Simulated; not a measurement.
All numbers below come from an electronic-structure code, DFT PBE, scalar-relativistic, plane waves, PAW. All cells share a 420 eV cutoff and Γ-centred k meshes spaced at most about 0.3 Å⁻¹ (about 0.25 or finer for metals, 2π included). Collinear spin in cells that started with moments and kept them past the coarse steps, no spin elsewhere.

Temperature and zero-point effects are left out.

Two forms of ZrInF₃ were relaxed alike.

1. (site moments Zr 0.6 μB)

```
Zr In F
1.0
     4.42842    0.00000    0.00000
     0.00000    4.42842    0.00000
     0.00000    0.00000    4.42842
Zr In F
1 1 3
Direct
  0.00000 0.00000 0.00000
  0.50000 0.50000 0.50000
  0.50000 0.00000 0.00000
  0.00000 0.50000 0.00000
  0.00000 0.00000 0.50000
```

2. (no spin)

```
Zr In F
1.0
     3.54885    0.00000    0.00000
     0.00000    3.54885    0.00000
     0.00000    0.00000    8.47430
Zr In F
1 1 3
Direct
  0.00000 0.00000 0.14287
  0.50000 0.50000 0.75581
  0.50000 0.00000 0.26823
  0.00000 0.50000 0.26823
  0.50000 0.50000 0.05332
```

**Question.** Which is lower in energy, and by how much?

**Answer.** Cell 2 is lower, by 28 meV/atom. Cell 1 has the cubic perovskite type, space group Pm-3m (No. 221), 17.4 Å³/atom and no gap on its mesh; cell 2 has space group P4mm (No. 99), 21.3 Å³/atom and no gap. Counting F atoms around In and Zr (those within 1.25 times the shortest such distance or 1.15 times the sum of covalent radii; a plus sign parts nearer from farther groups; the shortest distance is added where it is long for a bond), cell 1 has Zr 6, In 12 from 3.1 Å and cell 2 has Zr 4+4, In 1 from 2.5 Å. Their magnetic states differ too. Both come from invented guesses.

No dispersion correction is applied, so the spacing and binding between layers, chains or molecules are poorly described (P4mm), and this can change margins and order among such cells. A magnetic state wasn't ruled out in cells without spin, among them P4mm. Another magnetic order may lie lower. Cells relaxed within their symmetry can be saddle points.

Cost: of two of the runs behind this (PBE cell relaxation; inputs of 5 atoms), the shorter needed 67 s of wall time and the longer 3.3 min, on one thread of Arm Neoverse V2. Launch command: `dft run input.yaml --threads 1 --pin off --max-ram 2560MiB --backend cpu --events-out ev --progress --plain --runs-dir out`. The hosts were shared with other jobs. The program was a development build.
